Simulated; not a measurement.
Method: r²SCAN, scalar-relativistic; collinear spin; PAW, 500 eV, Γ-centred 10×10×10 mesh, 0.05 eV Gaussian smearing; PAW files: the program's generated set soft_2.

A crystal of composition XCo2P2, relaxed at this level of theory, gives this pattern between 10° and 80°.

Cu Kα1 powder pattern (kinematic, no thermal factors).
2θ (°) (relative intensity): 15.43 (24), 24.74 (21), 31.15 (30), 33.27 (80), 33.44 (1), 37.02 (100), 46.21 (10), 46.35 (9), 48.02 (47), 50.74 (3), 54.75 (5), 58.35 (19), 59.33 (46), 59.67 (28), 64.95 (6), 68.85 (6), 70.26 (14), 78.84 (7), 79.20 (5), 79.98 (6)

Problem. Which lattice and cell does the pattern come from?

Solution. Tetragonal, space group I4/mmm (No. 139), a = 3.786 Å, b = 3.786 Å, c = 11.477 Å, α = 90.00°, β = 90.00°, γ = 90.00°. The line positions fix the lattice at most, not the space group, and lines under 1 % of the strongest aren't listed; this is the group of the computed cell.

The calculation on XCo2P2, where X is one element, gave:

```
Band gap                                              : zero (metallic)
Density of states at the Fermi level                  : 0.47 states/(eV·atom)
Magnetic state                                        : ferromagnetic
Site spin moments                                     : Co 0.55 μB
Spin moment of the cell                               : 1.03 μB
Bader charges                                         : X 1.42; Co 0.12; P -0.83 e
Formation energy from the elements (0 K, uncorrected) : -0.86 eV/atom
Bulk modulus (Birch–Murnaghan)                        : 90 GPa
```

Sites: X on 2a, Co on 4d, P on 4e.

Problem. Which element is X?
A. Rb
B. Zr
C. Y
D. Sr

Solution. D. X is Sr, so the compound is SrCo2P2.

The start was a prototype's sites filled with these elements; the Crystallography Open Database holds the compound in this structure.

The run wasn't fully tested for a lower electronic state. Site moments are of spin, integrated over atomic spheres.

Time and hardware: 6 of the runs behind this (inputs of 5 atoms) needed 2 to 3.1 min of wall time each (median 2.5 min), on 4 threads of Arm Neoverse V1. Launch command: `dft run input.yaml --threads 4 --pin off --max-ram 7168MiB --backend cpu --events-out ev --progress --plain --runs-dir out`. The hosts were shared, and the program was a development build.
